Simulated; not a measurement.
# Computed properties of Y₄Lu₂O₉ (B-type sites, Cm)

All numbers come from a PAW code. These are computed values for a non-magnetic cell that may be hypothetical; none is a measurement.

Y₄Lu₂O₉ on the sites of the B-type structure (relaxed group Cm), relaxed with r2SCAN. Space group Cm (No. 8), monoclinic; conventional cell a = 13.922 Å, b = 3.450 Å, c = 8.544 Å, β = 100.4°, 13.46 Å³ an atom. Around Y lie 7 O at 2.23–2.50 Å; around Y lie 7 O at 2.22–2.55 Å; around Y lie 6 O at 2.19–2.44 Å; around Y lie 7 O at 2.24–2.66 Å; around Lu lie 7 O at 2.18–2.75 Å; around Lu lie 6 O at 2.15–2.43 Å; around O lie 1 Lu at 2.20 Å and 4 Y at 2.40–2.45 Å; around O lie 3 Lu at 2.15–2.22 Å and 1 Y at 2.26 Å (further sites aren't listed).

```yaml
crystal:
  lattice:
    - [6.96118, -1.72521, -0.01206]
    - [6.96118, 1.72521, -0.01206]
    - [-1.53067, 0.00000, 8.40585]
  atoms:
    - { symbol: Y, position: [0.36533, 0.36533, 0.51289] }
    - { symbol: Y, position: [0.63588, 0.63588, 0.48645] }
    - { symbol: Y, position: [0.96694, 0.96694, 0.18516] }
    - { symbol: Y, position: [0.30845, 0.30845, 0.86352] }
    - { symbol: Lu, position: [0.69079, 0.69079, 0.13637] }
    - { symbol: Lu, position: [0.03148, 0.03148, 0.81577] }
    - { symbol: O, position: [0.87415, 0.87415, 0.71884] }
    - { symbol: O, position: [0.17156, 0.17156, 0.97038] }
    - { symbol: O, position: [0.20996, 0.20996, 0.62058] }
    - { symbol: O, position: [0.53258, 0.53258, 0.66368] }
    - { symbol: O, position: [0.47268, 0.47268, 0.34573] }
    - { symbol: O, position: [0.49617, 0.49617, 0.99751] }
    - { symbol: O, position: [0.82252, 0.82252, 0.03265] }
    - { symbol: O, position: [0.79325, 0.79325, 0.37220] }
    - { symbol: O, position: [0.12825, 0.12825, 0.27828] }
```

Band edges at fixed r2SCAN geometry:
```tsv
level	k mesh	gap (eV)	kind	edges	least direct gap (eV)
PBE	8×8×4	3.93	indirect	Γ → Y₂	4.11
PBE+SOC	8×8×4	3.86	indirect	Γ → Y₂	4.00
r2SCAN	8×8×4	4.42	indirect	Γ → Y₂	4.59
HSE06	4×4×2	5.55	indirect	Γ → Y₂	5.78
PBE0	4×4×2	6.30	indirect	Γ → Y₂	6.51
```
PBE: smearing of 0.02 eV; the others have fixed occupations.
Wave cutoffs: 420 eV, 500 eV (r2SCAN).

With HSE06 the valence top lies at Γ and the conduction bottom at Y₂, 5.55 eV higher; the smallest vertical gap, at Γ, is 5.78 eV. Spin-orbit coupling changes the PBE gap by -0.06 eV, to 3.86 eV.

r2SCAN covers 30 % of the step from PBE to HSE06. Spin-orbit coupling moves the least or the direct gap by up to 0.10 eV, so it has to be included where a tenth of an eV counts. Among these functionals the gap stays indirect.

r2SCAN (ground state on 6×6×4): The electronic dielectric tensor ε∞ is a tensor with principal values 3.96, 4.12, 4.13. Born charges, averaged over directions: Y +3.72 to +3.79, Lu +3.61 to +3.68, O -2.50 to -2.44 e. The program notes that the ground state's band table doesn't vouch for all the bands that the response reads.

Only the levels marked +SOC include spin-orbit coupling.

The meshes of the hybrids are coarse, so their gaps aren't converged to the digits shown.

Run times: 8 timed runs behind this (inputs of 15 atoms) needed 20 s to 6 min of wall time each (median 1.7 min), on one NVIDIA H100 GPU, with 2 threads of AMD EPYC 7R13 (Zen 3). For example: r2SCAN single point, 20 s; PBE band structure, 53 s; PBE relaxation, 91 s; PBE0 single point, 2 min; HSE06 single point, 2.6 min; r2SCAN relaxation, 3 min. The times give a sense of scale, and aren't a controlled comparison. The hosts were shared, so the times are rough. The program was a development build.
